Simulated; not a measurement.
Input and command of a plane-wave DFT calculation:

```yaml
crystal:
  lattice:
    - [3.3141959315, 1.9134519132, 5.9791416378]
    - [-3.3141959315, 1.9134519132, 5.9791416378]
    - [0.0, -3.8269038264, 5.9791416378]
  atoms:
    - { symbol: Ca, position: [0.6220225246, 0.8779774754, 0.25] }
    - { symbol: Ca, position: [0.25, 0.6220225246, 0.8779774754] }
    - { symbol: Ca, position: [0.8779774754, 0.25, 0.6220225246] }
    - { symbol: Ca, position: [0.3779774754, 0.1220225246, 0.75] }
    - { symbol: Ca, position: [0.75, 0.3779774754, 0.1220225246] }
    - { symbol: Ca, position: [0.1220225246, 0.75, 0.3779774754] }
    - { symbol: C, position: [0.0, 0.0, 0.0] }
    - { symbol: C, position: [0.5, 0.5, 0.5] }
basis:
  ecutwfc: 420
kpoints:
  mp_grid: { grid: [6, 6, 6] }
hamiltonian:
  xc: pbe
scf:
  occupations: { method: gaussian, width: 0.01 }
output:
  forces: true
  stress: true
  eigenvalues: true
relax:
  adjacent_minimum: "off"
  f_tol: 0.01
  max_steps: 80
  cell: { stress_tol: 0.05 }
```

```bash
dft run input.yaml --threads 1 --pin off --max-ram 2560MiB --backend cpu --events-out ev --progress --plain --runs-dir out
```

Processor: Intel(R) Xeon(R) Platinum 8488C (Sapphire Rapids), 1 thread, on a host shared with other jobs.

Q: How long does it run, and how much memory does it take?

A: About 61 s on 1 thread of Intel(R) Xeon(R) Platinum 8488C (Sapphire Rapids), with other jobs on the host, peak memory 0.62 GiB. It solves 42 bands at 32 k points (the mesh reduced by the symmetry that the task leaves, which can be less than the crystal's) with about 4449 plane waves (on the last cell), in 28 SCF iterations over 4 ionic steps.
